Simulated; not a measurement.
# PbO-type GdS

Method: PBEsol, scalar-relativistic; collinear spin; PAW, 420 eV, Γ-centred 6×6×6 mesh, 0.05 eV Gaussian smearing. The datasets are the program's generated set soft_2.

```
Gd S
1.0
     4.78019    0.00000    0.00000
     0.00000    4.78019    0.00000
     0.00000    0.00000    5.50381
Gd S
2 2
Direct
  0.50000 0.00000 0.22119
  0.00000 0.50000 0.77881
  0.00000 0.00000 0.00000
  0.50000 0.50000 0.00000
```

This is a trial structure: such lanthanide and actinide compounds mostly take the rock-salt structure.

Magnetic state: ferromagnetic, site spin moments Gd 6.89 μB.

The run above is the reference. The same cell was run again with other input settings; several of them aren't fit for production, so the rows show the settings' effect and aren't properties of the material.

| keys changed | outcome | ΔE (meV/atom) | P (GPa) | gap on the mesh (eV) | cell moment (μB) | largest force component (eV/Å) | SCF iterations | rough core-seconds | new warnings |
| --- | --- | --- | --- | --- | --- | --- | --- | --- | --- |
| none (reference) | converged | 0.0 | 0.0 | metal | 15.05 | 0.009 | – | – | – |

ΔE is the energy with the smearing extrapolated to zero. It is left out where the change alters the Hamiltonian or the spin treatment. The varied runs start from atomic densities (corrected by the program's trained start where that serves), with the default search for lower states unless a row changes it, while the reference went on from a saved state, so a magnet may end in another state whatever the setting.

(1) What happens with these changes: basis.ecutwfc: 420 → "25.7 Ry"; kpoints.mp_grid.grid: [6, 6, 6] → [4, 4, 4]?

(2) What happens with these changes: hamiltonian.dispersion: "d3bj"; basis.ecutrho_ratio: 4 → 6?

Answers:

(1) outcome converged, ΔE (meV/atom) 5.8, P (GPa) 0.0, gap on the mesh (eV) metal, cell moment (μB) 15.01, largest force component (eV/Å) 0.014, SCF iterations 14, rough core-seconds 25, new warnings cutoff below recommended.

(2) outcome converged, P (GPa) -1.6, gap on the mesh (eV) metal, cell moment (μB) 15.05, largest force component (eV/Å) 0.002, SCF iterations 13, rough core-seconds 60.

The pair part of a dispersion correction pulls inward (a three-body part mostly pushes out), and in metals and ionic crystals with large ions it often overbinds.

1 further run (cut off, refused for memory, with changed atoms or starts, or in doubt) is left out.

Of the reference: Without a U the 4f levels of Gd lie too near the Fermi level, so their share of the states there, and what hangs on it, is overstated. For elements this heavy, spin–orbit coupling would shift levels and gaps; it isn't included here. The run wasn't fully tested for a lower electronic state. Site moments are of spin, integrated over atomic spheres. Only parallel moments were tried, so the real magnetic order may be another.
